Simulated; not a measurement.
## Te2W: Electric field gradients

The cell is a structure deposited in the COD whose atoms were relaxed with PBE, the cell held.

Space group Pmn2_1 (No. 31); a = 3.4960, b = 6.2820, c = 14.0700 Å.

| site | Wyckoff | site symmetry | x | y | z |
| --- | --- | --- | --- | --- | --- |
| Te1 | 2a | m.. | 0.5000 | 0.7033 | 0.9038 |
| Te3 | 2a | m.. | 0.0000 | 0.6463 | 0.6565 |
| Te5 | 2a | m.. | 0.5000 | 0.1506 | 0.6109 |
| Te7 | 2a | m.. | 0.0000 | 0.1969 | 0.8583 |
| W9 | 2a | m.. | 0.0000 | 0.4539 | 0.0152 |
| W11 | 2a | m.. | 0.5000 | 0.0987 | 0.9996 |

One atom of each set is listed.

All values are calculated (DFT, PBEsol, plane waves and PAW, scalar-relativistic, 420 eV cutoff, Γ-centred 12×7×3 k-points, Fermi–Dirac smearing 0.05 eV), not measured.

V_zz is the principal component of the electric field gradient with the largest magnitude, η = (V_xx − V_yy)/V_zz and C_Q = eQV_zz/h.

| site | atoms | first shell | V_zz (10²¹ V/m²) | η | C_Q (MHz) |
| --- | --- | --- | --- | --- | --- |
| Te1 | 2 | 3 W at 2.82–2.83 Å | -20.8 | 0.97 | – |
| Te3 | 2 | 3 W at 2.72–2.73 Å | -10.96 | 0.95 | – |
| Te5 | 2 | 3 W at 2.82–2.83 Å | -21.0 | 0.96 | – |
| Te7 | 2 | 3 W at 2.72–2.73 Å | 10.96 | 0.88 | – |
| W9 | 2 | 6 Te at 2.72–2.83 Å, 2 W at 2.84 Å | -16.28 | 0.75 | – |
| W11 | 2 | 6 Te at 2.72–2.83 Å, 2 W at 2.84 Å | -16.70 | 0.76 | – |

Te, W have no stable isotope with a ground-state quadrupole moment in the table, so no C_Q is given.

The largest force is 0.3 eV/Å, so the atoms aren't at the calculated equilibrium and relaxing them would move these values. The run finds no gap above 0.1 eV (a metal, or nearly one), so the gradients can move by 10 % or more with the k-mesh. Without spin–orbit coupling the gradients at and beside Te and W can be off by some per cent, at some sites by more. Where η is near 1 the sign of V_zz means little.

Hardware: 4 threads of Intel Xeon Platinum 8375C CPU @ 2.90GHz (Ice Lake) (x86_64; 16 cores open to the job, memory cap 8.0 GiB, no GPU), a shared host with a load of 0.3 a core. Wall time 48 s, CPU time 3.1 min, peak memory 1.8 GiB.
